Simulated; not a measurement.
The calculation used an electronic-structure code, DFT PBE, scalar-relativistic, plane waves, PAW. Settings: cutoff 420 eV, Γ-centred meshes spaced at most about 0.3 Å⁻¹, and about 0.25 Å⁻¹ or finer for metals (2π included), Gaussian smearing. No spin polarisation in the final relaxations.

All energies are static (0 K, no zero-point motion). All come from trial cells, and lower structures may exist.

**Question.** Which of these relaxed structures of Ti₃C₂ is the lowest in energy?
1.

```
CELL_PARAMETERS angstrom
1.53641 0.88704 7.59649
-1.53641 0.88704 7.59649
0.00000 -1.77409 7.59649
ATOMIC_POSITIONS crystal
Ti 0.43670 0.43670 0.43670
Ti 0.56330 0.56330 0.56330
Ti 0.00000 0.00000 0.00000
C 0.72364 0.72364 0.72364
C 0.27636 0.27636 0.27636
```

2.

```
CELL_PARAMETERS angstrom
3.46951 0.00000 0.00000
-1.73475 3.00468 0.00000
0.00000 0.00000 5.91259
ATOMIC_POSITIONS crystal
Ti 0.00000 0.00000 0.69919
Ti 0.00000 0.00000 0.30081
Ti 0.66667 0.33333 0.00000
C 0.66667 0.33333 0.50000
C 0.33333 0.66667 0.00000
```

3.

```
CELL_PARAMETERS angstrom
3.09576 0.00000 0.00000
-1.54788 2.68101 0.00000
0.00000 0.00000 7.30628
ATOMIC_POSITIONS crystal
Ti 0.66667 0.33333 0.32119
Ti 0.33333 0.66667 0.67881
Ti 0.00000 0.00000 0.00000
C 0.66667 0.33333 0.82353
C 0.33333 0.66667 0.17647
```

**Answer.** 3. It has space group P-3m1 (No. 164); the next, 1, with space group R-3m (No. 166), lies 36 meV/atom higher. Counting C atoms around Ti (those within 1.25 times the shortest such distance or 1.15 times the sum of covalent radii; a slash parts the counts of unlike sites), the lowest and the next both have Ti 3/6.

With atoms moved at random, P-3m1 came back. Other cells relaxed within their symmetry can be saddle points. Some structure types and database cells were kept out of the candidates from the start, so a known form may be missing.

Run times: 3 of the runs behind this (PBE cell relaxation; inputs of 5 atoms) took 44 s to 1.8 min of wall time each, on one thread of Intel Xeon Platinum 8259CL (Skylake/Cascade Lake). Launch command: `dft run input.yaml --threads 1 --pin off --max-ram 2560MiB --backend cpu --events-out ev --progress --plain --runs-dir out`. The hosts were shared with other jobs. The program was a development build.
